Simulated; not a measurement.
All numbers below come from an electronic-structure code, DFT PBE, scalar-relativistic, plane waves, PAW. All cells share a 420 eV cutoff and Γ-centred k meshes spaced at most about 0.3 Å⁻¹ (about 0.25 or finer for metals, 2π included). No spin polarisation.

Temperature and zero-point effects are left out.

Two relaxed structures of Zr3Sb4:

A. Space group P-4m2 (No. 115), tetragonal, a = 4.624 Å, c = 10.642 Å. Zr on a site of symmetry 2mm has 6 Sb at 2.87–3.00 Å and 1 Zr at 3.57 Å; Zr on a site of symmetry -4m2 has 4 Sb at 2.82 Å; Sb on its first site is surrounded by 2 Zr at 2.82 Å and 2 Zr at 3.00 Å; Sb on its second site has 4 Zr at 2.87–2.98 Å and 4 Sb at 3.27 Å.

B. Space group P-43m (No. 215), cubic, a = 6.290 Å. Around Zr lie 4 Sb at 2.82 Å; around Sb lie 3 Zr at 2.82 Å.

Problem. Which would you expect to be lower, and how large is the difference?

Solution. A is lower, by 152 meV/atom. A has space group P-4m2 (No. 115), 32.5 Å³/atom and no gap on its mesh; B has space group P-43m (No. 215), 35.6 Å³/atom and a gap of 0.71 eV. Counting Sb atoms around Zr (those within 1.25 times the shortest such distance or 1.15 times the sum of covalent radii; a slash parts the counts of unlike sites), A has Zr 4/6 and B has Zr 4. The denser one is the lower, and pressure would at first widen the difference. Both come from invented guesses.

These runs have no spin–orbit coupling, which can matter for Sb. Kohn–Sham gaps at this level usually fall short of measured ones. The missing spin–orbit coupling can work the other way here. Cells relaxed within their symmetry can be saddle points.
